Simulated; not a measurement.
System: NiF₂, 6 atoms in the cell.

```
Ni F
1.0
     4.65000    0.00000    0.00000
     0.00000    4.65000    0.00000
     0.00000    0.00000    3.08400
Ni F
2 4
Cartesian
  0.0000 0.0000 0.0000
  2.3250 2.3250 1.5420
  1.4136 1.4136 0.0000
  3.2364 3.2364 0.0000
  3.7386 0.9114 1.5420
  0.9114 3.7386 1.5420
```

Level of theory: PBE, plane waves, PAW datasets (generated soft set 1) (development build).

Cutoff 420 eV; k-mesh 6×6×9 Γ-centred; fixed occupations; starting moments Ni1 2, Ni2 -2 μB.

Q: How large is the gap on this mesh, is it direct, and where do the band edges lie (fractions of the reciprocal vectors of this cell)?

A: 1.38 eV, indirect from (0.000, 0.000, 0.000) to (-0.500, -0.500, 0.000); the smallest direct gap is 1.44 eV.

Q: List the levels near the gap for spin up at (0.000, 0.000, 0.000), (0.000, 0.000, 0.333), (0.000, -0.500, 0.000), (0.167, 0.167, 0.333), (0.167, 0.167, 0.444), (-0.500, -0.500, 0.000), in eV from the top of the valence band (v1 is the highest filled band, c1 the lowest empty one).

A: 
| k | v4 | v3 | v2 | v1 | c1 | c2 | c3 |
| --- | --- | --- | --- | --- | --- | --- | --- |
| (0.000, 0.000, 0.000) | -1.07 | -0.39 | -0.06 | 0.00 | 1.95 | 2.01 | 3.39 |
| (0.000, 0.000, 0.333) | -1.09 | -0.31 | -0.23 | -0.21 | 1.61 | 1.69 | 6.19 |
| (0.000, -0.500, 0.000) | -0.62 | -0.54 | -0.45 | -0.14 | 1.76 | 1.96 | 5.87 |
| (0.167, 0.167, 0.333) | -0.95 | -0.37 | -0.27 | -0.20 | 1.54 | 1.80 | 6.59 |
| (0.167, 0.167, 0.444) | -0.91 | -0.40 | -0.35 | -0.17 | 1.60 | 1.71 | 7.95 |
| (-0.500, -0.500, 0.000) | -0.93 | -0.36 | -0.07 | -0.06 | 1.38 | 2.01 | 7.25 |

Q: List the levels near the gap for spin down at (0.000, 0.000, 0.000), (0.000, 0.000, 0.333), (0.000, -0.500, 0.000), (0.167, 0.167, 0.333), (0.167, 0.167, 0.444), (-0.500, -0.500, 0.000), in eV from the top of the valence band (v1 is the highest filled band, c1 the lowest empty one).

A: 
```tsv
k	v4	v3	v2	v1	c1	c2	c3
(0.000, 0.000, 0.000)	-1.07	-0.39	-0.06	0.00	1.95	2.02	3.39
(0.000, 0.000, 0.333)	-1.09	-0.31	-0.23	-0.21	1.61	1.69	6.19
(0.000, -0.500, 0.000)	-0.62	-0.54	-0.45	-0.14	1.76	1.96	5.87
(0.167, 0.167, 0.333)	-1.12	-0.35	-0.24	-0.19	1.61	1.90	6.55
(0.167, 0.167, 0.444)	-1.02	-0.39	-0.28	-0.19	1.56	1.89	7.89
(-0.500, -0.500, 0.000)	-0.93	-0.36	-0.07	-0.06	1.38	2.01	7.25
```

A gap read on the mesh is an upper bound of this method's gap, since the mesh can miss a band edge. One magnetic order was tried; another may lie lower. Semilocal functionals give gaps that mostly lie well below measured ones.
